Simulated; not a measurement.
Input and output of a single-point calculation on Sn3GeTe4 on the sites of rhombohedral GeTe (relaxed group Cm) (r2SCAN). The cell was relaxed beforehand with r2SCAN.

The input:
```yaml
crystal:
  lattice:
    - [6.3466355294, -4.415561446, 0.0901776653]
    - [6.3466355294, 4.415561446, 0.0901776653]
    - [-0.2505518658, 0.0, 4.5451870188]
  atoms:
    - { symbol: Ge, position: [0.5073900026, 0.5073900026, 0.9701908893] }
    - { symbol: Te, position: [0.730491854, 0.730491854, 0.042371075] }
    - { symbol: Sn, position: [0.4974326981, -0.0001020641, 0.5050205266] }
    - { symbol: Te, position: [0.7307422789, 0.2497815753, 0.5536690951] }
    - { symbol: Sn, position: [-0.0001020641, 0.4974326981, 0.5050205266] }
    - { symbol: Te, position: [0.2497815753, 0.7307422789, 0.5536690951] }
    - { symbol: Sn, position: [0.0024631455, 0.0024631455, 0.9942710727] }
    - { symbol: Te, position: [0.2398004896, 0.2398004896, 0.0437877197] }
kpoints:
  mp_grid: { grid: [4, 4, 6] }
  band_path:
    path:
      - [0.0, 0.0, 0.0]
      - [-0.3711887765, 0.3711887765, 0.0]
      - [-0.6288112235, -0.3711887765, 0.0]
      - [-0.5, -0.5, 0.0]
      - [-0.5, -0.5, 0.5]
      - [-0.6426169356, -0.3573830644, 0.5]
      - [-0.3573830644, 0.3573830644, 0.5]
      - [0.0, 0.0, 0.5]
      - [-0.5, 0.0, 0.5]
    npoints: 1
hamiltonian:
  xc: r2scan
scf:
  occupations: { method: fixed }
  n_extra_bands: 6
output:
  forces: true
  stress: true
  eigenvalues: true
```

Run as `dft run input.yaml --threads 4 --pin off --max-ram 6451MiB --backend cpu --events-out ev --progress --plain --runs-dir out`.

**Question.** What wall time did it need on 4 threads of Arm Neoverse N1 (shared host), load about 0.4 per core, and what peak of host memory did it reach?

**Answer.** About 73 s, with a peak of 1.4 GiB.

Main lines of the log:
```
Functional definition: r2SCAN
Crystal: 8 atoms, lattice volume = 254.948 Å³
Basis set: ecut = 500 eV, 6469 PW (Γ)
Bands: 66, of which v1, the nominal top of the filled ones, is band 60 counted from 1 (59 counted from 0)
Symmetry: 2 space group operations
Space group: Cm (ITA 8)
k-points: 34 of 96 (time reversal used)
NSCF: frozen V_eff on 9 k-points
SCF converged after 7 iterations
Free energy (F): -50399.698958 eV
Fermi energy:    8.747673 eV
--- Forces (eV/Å), atoms counted from 1 ---
  atom   1  Ge      0.00094      0.00000    -0.00106
  atom   2  Te      0.00104      0.00000      0.00172
  atom   3  Sn    -0.00146    -0.00168    -0.00148
  atom   4  Te      0.00078      0.00065      0.00166
  atom   5  Sn    -0.00146      0.00168    -0.00148
  atom   6  Te      0.00078    -0.00065      0.00166
  atom   7  Sn      0.00051      0.00000    -0.00040
  atom   8  Te    -0.00123      0.00000    -0.00053
--- Stress (GPa, compression-positive) ---
       -0.005932       0.000000       0.002315
        0.000000      -0.005700       0.000000
        0.002315       0.000000      -0.009850
  P = ⅓ Tr σ = -0.0072 GPa (-0.072 kbar)
--- Band table (eV; the first three rows and the last of 34) ---
  k-point 0: bands = […, 6.6823, 6.7296, 6.7418, 6.7542, 8.3557, 8.7477, 9.0343, 9.3117, 9.4454, 9.4464, …]
  k-point 1: bands = […, 6.0166, 6.3232, 6.7735, 7.2826, 7.7198, 7.9683, 9.4967, 9.5114, 10.6645, 10.7476, …]
  k-point 2: bands = […, 5.8580, 6.7772, 6.9812, 7.5662, 7.8951, 8.4292, 9.7775, 9.7931, 9.8305, 10.0631, …]
  k-point 33: bands = […, 6.5706, 6.6323, 6.9188, 6.9404, 8.3768, 8.6208, 9.1794, 9.3955, 9.5442, 9.6262, …]
```

The rows of the band table are 0: (0, 0, 0) = Γ, 1: (0, 0, 1/6), 2: (0, 0, 1/3), 33: (-1/2, -1/2, -1/2) = M₂.

bands.tsv, columns around the gap (it counts bands from 0):
```tsv
# k_distance	band_55	band_56	band_57	band_58	band_59	band_60	band_61	band_62	band_63
# fermi_ev = 8.747673
# [0, 0, 0] at k_distance = 0.000000
# [-0.3711887765, 0.3711887765, 0] at k_distance = 0.528188
# [-0.6288112235, -0.3711887765, 0] at k_distance = 1.131793
# [-0.5, -0.5, 0] at k_distance = 1.315087
# [-0.5, -0.5, 0.5] at k_distance = 2.005806
# [-0.6426169356, -0.3573830644, 0.5] at k_distance = 2.208745
# [-0.3573830644, 0.3573830644, 0.5] at k_distance = 2.790794
# [0, 0, 0.5] at k_distance = 3.299337
# [-0.5, 0, 0.5] at k_distance = 3.732809
# levels_relative_to = fermi_ev
0.000	-2.018	-2.006	-1.994	-0.392	0.000	0.287	0.564	0.698	0.699
0.528	-2.086	-1.786	-1.690	-1.483	-0.612	0.911	1.145	1.754	2.066
1.132	-2.086	-1.786	-1.690	-1.483	-0.612	0.911	1.145	1.754	2.066
1.315	-2.159	-1.991	-1.688	-1.291	-0.908	1.020	1.184	1.450	1.520
2.006	-2.115	-1.829	-1.807	-0.371	-0.127	0.432	0.648	0.796	0.879
2.209	-2.855	-2.337	-2.269	-1.115	-0.593	0.667	0.827	1.477	1.865
2.791	-2.855	-2.337	-2.269	-1.115	-0.593	0.667	0.827	1.477	1.865
3.299	-1.976	-1.175	-0.860	-0.807	-0.691	1.176	1.201	1.232	1.373
3.733	-2.886	-2.465	-2.289	-2.180	-2.018	2.532	2.621	2.679	2.753
```
In order the rows are Γ, C, C₂, Y₂, M₂, D, D₂, A, L₂.

r2SCAN gives a direct gap of 0.29 eV at Γ. The mean stress is close to zero (-0.01 GPa).

Values at 0 K without nuclear motion; spin polarisation is off, and the phase may be a hypothetical one.

No spin-orbit coupling is included; it can move band edges with weight on the heavy atoms by tenths of an eV.
